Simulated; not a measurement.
# HfNb2O2: competing structures

Level of theory: DFT PBE, scalar-relativistic, plane waves, PAW. All cells share a 420 eV cutoff and Γ-centred k meshes spaced at most about 0.3 Å⁻¹ (about 0.25 or finer for metals, 2π included). No spin polarisation.

Formation energies are uncorrected and refer to the elements' standard structures at the same level (O₂ as a molecule).

All energies are static (0 K, no zero-point motion). The comparison covers the computed candidates alone. Weakly bound directions are ill-defined at this level, which has no dispersion term (Cmmm), and this can change margins and order among such cells. Spin–orbit coupling, which can matter for Hf, is left out. A magnetic state wasn't ruled out in cells without spin, among them P-3m1, I4/mmm at 15.3 Å³/atom, Cmmm, I4/mmm at 16.5 Å³/atom, P6/mmm and others.

Invented guesses were relaxed alike, and ends that match in structure were merged. ΔE counts from the first row. Coordination counts O atoms around Hf and Nb (those within 1.25 times the shortest such distance or 1.15 times the sum of covalent radii; the shortest distance is added where it is long for a bond). The ends were matched against large subsets of the Crystallography Open Database and the Materials Project, so a missing match doesn't prove that a structure is unreported.

```tsv
#	reached from	type and space group	atoms	Å³/atom	coordination	ΔE (meV/atom)	gap on mesh (eV)	in databases
1	ErAl2Si2 type (P-3m1)	P-3m1 (No. 164)	5	13.4	Hf 6, Nb 3	0	0.00	no match
2	DyMn2Si2 type (I4/mmm)	I4/mmm (No. 139)	5	15.3	Hf 8 from 3.8 Å, Nb 4	338	0.00	no match
3	Ho2InNi2 type (Cmmm)	Cmmm (No. 65)	5	17.1	Hf 8 from 4.0 Å, Nb 4	354	0.00	no match
4	BaNi2As2 type (I4/mmm)	I4/mmm (No. 139)	5	16.5	Hf 2, Nb 4	369	0.00	no match
5	random cell	P6/mmm (No. 191)	5	18.4	Hf 2, Nb 6	1496	0.00	no match
6	random cell	P4/mmm (No. 123)	5	28.6	Hf 2, Nb 4 from 3.3 Å	3002	0.00	no match
```

The lowest: Space group P-3m1 (No. 164), trigonal, a = 3.274 Å, c = 7.198 Å. Hf is surrounded by 6 O at 2.18 Å and 6 Nb at 3.16 Å; around Nb lie 3 O at 2.38 Å, 3 Nb at 2.84 Å and 3 Hf at 3.16 Å; around O lie 3 Hf at 2.18 Å and 3 Nb at 2.38 Å. Its energy over the elements is −1.42 eV/atom. Whether it is stable depends on the other phases of the system, which aren't compared here. An observed structure of this formula, if there is one, may be missing.

```xyz
5
Lattice="3.2737 0.0000 0.0000 -1.6368 2.8351 0.0000 0.0000 0.0000 7.1980" Properties=species:S:1:pos:R:3 pbc="T T T"
Hf    0.0000    0.0000    0.0000
Nb    0.0000    1.8900    2.5364
Nb    1.6368    0.9450    4.6617
O     0.0000    1.8900    6.1045
O     1.6368    0.9450    1.0935
```

The second: Space group I4/mmm (No. 139), tetragonal, a = 3.368 Å, c = 13.469 Å. Hf is surrounded by 8 Nb at 3.17 Å and 4 Hf at 3.37 Å; Nb has 4 O at 2.11 Å and 4 Hf at 3.17 Å; around O lie 4 Nb at 2.11 Å and 4 O at 2.38 Å. Counting O atoms around Hf and Nb, the first has Hf 6, Nb 3 and the second has Hf 8 from 3.8 Å, Nb 4. Cells relaxed within their symmetry can be saddle points.

```cif
data_structure
_symmetry_space_group_name_H-M 'P 1'
_symmetry_Int_Tables_number 1
_cell_length_a 7.1431
_cell_length_b 7.1431
_cell_length_c 7.1431
_cell_angle_alpha 152.727
_cell_angle_beta 152.727
_cell_angle_gamma 38.952
_cell_volume 76.39
loop_
_atom_site_label
_atom_site_type_symbol
_atom_site_fract_x
_atom_site_fract_y
_atom_site_fract_z
_atom_site_occupancy
Hf1 Hf 0.00000 0.00000 0.00000 1
Nb1 Nb 0.65565 0.65565 0.00000 1
Nb2 Nb 0.34435 0.34435 0.00000 1
O1 O 0.75000 0.25000 0.50000 1
O2 O 0.25000 0.75000 0.50000 1
```

Some types were kept out of the candidates beforehand, so the set may lack a known form.
